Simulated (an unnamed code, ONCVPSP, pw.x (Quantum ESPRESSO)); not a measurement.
Equation-of-state test of one ONCV potential (tungsten)

```json
{
  "Element": "tungsten (W)",
  "Generator": "ONCVPSP 4.0.1.1 (patched build)",
  "Type": "optimised norm-conserving Vanderbilt (ONCV)",
  "Functional": "PBE",
  "Relativity": "scalar-relativistic",
  "Frozen core": "[Kr] 4d10 4f14",
  "Valence charge": "14",
  "Reference configuration": "5s2 5p6 5d4 6s2",
  "Partial waves": "5s+6s: rc 1.85 bohr, ncon 4, nbas 8, qcut 5 1/bohr, 2 projectors; 5p: rc 1.90 bohr, ncon 4, nbas 8, qcut 7.5 1/bohr, 3 projectors, debl 3.2 Ha; 5d: rc 2.05 bohr, ncon 3, nbas 6, qcut 6 1/bohr, 1 projector",
  "Local potential": "polynomial inside 1.60 bohr (lpopt 5, dvloc0 -1 Ha)",
  "Core correction": "Teter function, parameters optimised by the program"
}
```

Atomic tests: cutoffs needed: 13 Ha and 29 Ha (the cutoffs (Ha) at which the residual kinetic energy of the hardest occupied pseudo-wave falls to 1 and 0.1 mHa per electron); ghost test: no bound ghost flagged; no localised positive-energy state flagged; largest excitation error: -11 meV (all-electron minus pseudo) for 5s2 5p6 5d4 6s0, out of 4 test configurations.

Crystal test: fcc W in pw.x 7.5, no spin, 14³ k-points, Fermi–Dirac smearing 0.01 Ry, cutoffs 70/280 Ry. The reference is all-electron LAPW (unnamed code) with the same functional, mesh and smearing; V0 and B0 come from Birch–Murnaghan fits to the pressures at five volumes. Errors are pseudo minus all-electron; Δ is the rms difference of the E(V) curves that follow from these fits, minima aligned, over ±6 % about the mean V0. Mesh and smearing are coarse, so the numbers serve the comparison and aren't converged zero-temperature values; the lattice is a test structure that the element need not adopt.

All-electron: a0 = 4.039 Å (V0 = 16.47 Å³/atom), B0 = 280.9 GPa.

Problem. How far does the potential miss the all-electron equation of state?

Solution. mean pressure error (GPa): -2.90; a0 (Å): 4.025; a0 error (%): -0.35; B0 error (%): +0.4; Δ (meV/atom): 10.5.

```csv
V (Å³/atom),P all-electron (GPa),P pseudo (GPa)
15.654,15.90,12.44
16.066,7.42,4.27
16.478,-0.06,-2.94
16.890,-6.66,-9.29
17.302,-12.47,-14.87
```

Problem. At the middle volume, how do free energy and pressure move when the wave cutoff is lowered (ecutrho kept at four times it)?

Solution.

```json
{"cutoff (Ry)": "32", "shift of F (meV/atom)": "+60.2", "shift of P (GPa)": "-1.36"}
{"cutoff (Ry)": "42", "shift of F (meV/atom)": "+13.3", "shift of P (GPa)": "-0.58"}
{"cutoff (Ry)": "56", "shift of F (meV/atom)": "+2.7", "shift of P (GPa)": "-0.01"}
```

Input at the middle volume:

```
&control
  calculation='scf', prefix='x', pseudo_dir='./', outdir='./tmp', tstress=.true., disk_io='none'
/
&system
  ibrav=0, nat=1, ntyp=1, ecutwfc=70, ecutrho=280, nbnd=15,
  occupations='smearing', smearing='fd', degauss=0.01
/
&electrons
  conv_thr=1e-09, mixing_beta=0.4, electron_maxstep=70
/
ATOMIC_SPECIES
W 1.0 W.UPF
CELL_PARAMETERS angstrom
  0.00000000 2.01972156 2.01972156
  2.01972156 0.00000000 2.01972156
  2.01972156 2.01972156 0.00000000
ATOMIC_POSITIONS crystal
W 0.0000 0.0000 0.0000
K_POINTS automatic
14 14 14 0 0 0
```

```bash
pw.x < W.scf.in > W.scf.out
```

Lines of the output:

```
Message from routine setup:
     using ibrav=0 with symmetry is DISCOURAGED, use correct ibrav instead
     lattice parameter (alat)  =       5.3977  a.u.
     unit-cell volume          =     111.1991 (a.u.)^3
     number of electrons       =        14.00
     number of Kohn-Sham states=           15
     kinetic-energy cutoff     =      70.0000  Ry
     charge density cutoff     =     280.0000  Ry
     scf convergence threshold =      1.0E-09
     Exchange-correlation= PBE
     number of k points=   104  Fermi-Dirac smearing, width (Ry)=  0.0100
     iteration #  1     ecut=    70.00 Ry     beta= 0.40
     total energy              =    -150.46385609 Ry
     estimated scf accuracy    <       0.03826218 Ry
     iteration #  2     ecut=    70.00 Ry     beta= 0.40
     total energy              =    -150.46460874 Ry
     estimated scf accuracy    <       0.00558158 Ry
     iteration #  3     ecut=    70.00 Ry     beta= 0.40
     total energy              =    -150.46525342 Ry
     estimated scf accuracy    <       0.00033349 Ry
     iteration #  4     ecut=    70.00 Ry     beta= 0.40
     total energy              =    -150.46527108 Ry
     estimated scf accuracy    <       0.00000400 Ry
     iteration #  5     ecut=    70.00 Ry     beta= 0.40
     total energy              =    -150.46527250 Ry
     estimated scf accuracy    <       0.00000038 Ry
     iteration #  6     ecut=    70.00 Ry     beta= 0.40
     total energy              =    -150.46527255 Ry
     estimated scf accuracy    <          3.6E-09 Ry
     iteration #  7     ecut=    70.00 Ry     beta= 0.40
     the Fermi energy is    20.9314 ev
!    total energy              =    -150.46527255 Ry
     estimated scf accuracy    <          2.3E-10 Ry
     smearing contrib. (-TS)   =      -0.00527598 Ry
     The total energy is F=E-TS. E is the sum of the following terms:
     one-electron contribution =     -19.50361481 Ry
     hartree contribution      =      17.45599087 Ry
     xc contribution           =     -30.68919329 Ry
     ewald contribution        =    -117.72317934 Ry
     convergence has been achieved in   7 iterations
          total   stress  (Ry/bohr**3)                   (kbar)     P=      -29.35
     Message from routine punch:
     Nothing written, as per user request (disk_io='none')
```

The run at the middle volume (104 k-points, 7 iterations) took about 17 s on one core of a shared host (Neoverse-V2, 192 threads, 742 GiB, load 30).
